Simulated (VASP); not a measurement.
The system is CoCl2.

```xyz
3
Lattice="0.0000 3.0619 3.0619 3.0619 0.0000 3.0619 3.0619 3.0619 0.0000" Properties=species:S:1:pos:R:3 pbc="T T T"
Co    0.0000    0.0000    0.0000
Cl    1.5309    1.5309    1.5309
Cl    4.5928    4.5928    4.5928
```

The cell comes from a database or a generator and needn't be the stable form of this composition.

Base run:

- Program: VASP 6.6.1
- Functional: PBEsol
- Potentials or basis: VASP PAW PBE potentials, release 64 (Co, Cl)
- Cutoff: 520 eV
- k mesh: 5 × 5 × 5
- Occupations: gaussian, width 0.05 eV
- Spin: collinear spin, ferromagnetic start
- Starting moments: [2.0, 0.0, 0.0] μB
- Hubbard terms: Co d U = 6 eV

Its results: pressure -0.9 GPa; site moments Co +2.77; Cl +0.09 μB.

The run is repeated on the same cell with these changes: further incar settings from ALGO = Normal; EDIFF = 1e-06; NBANDS = 22 to ALGO = Fast; EDIFF = 1e-06; NBANDS = 22; fixed moment from none to 2 μB. What comes out?

Pressure -1.9 GPa; site moments Co +2.35; Cl -0.14 μB.

Caveats: the PAW data sets were made with another functional, which shifts forces and pressure a little; a cell with one magnetic atom can't hold antiferromagnetic order, which such compounds often take; the total moment is fixed, so each spin has its own Fermi level (some runs).

Of two timed runs behind this (PBEsol+U single point; inputs of 3 atoms), the shorter needed 16 s of wall time and the longer 20 s, on one MPI rank of Intel Xeon Platinum 8559C (Emerald Rapids). Launch command: `mpirun -np 1 vasp_std > vasp.out`. The hosts were shared with other jobs, which can slow a run.
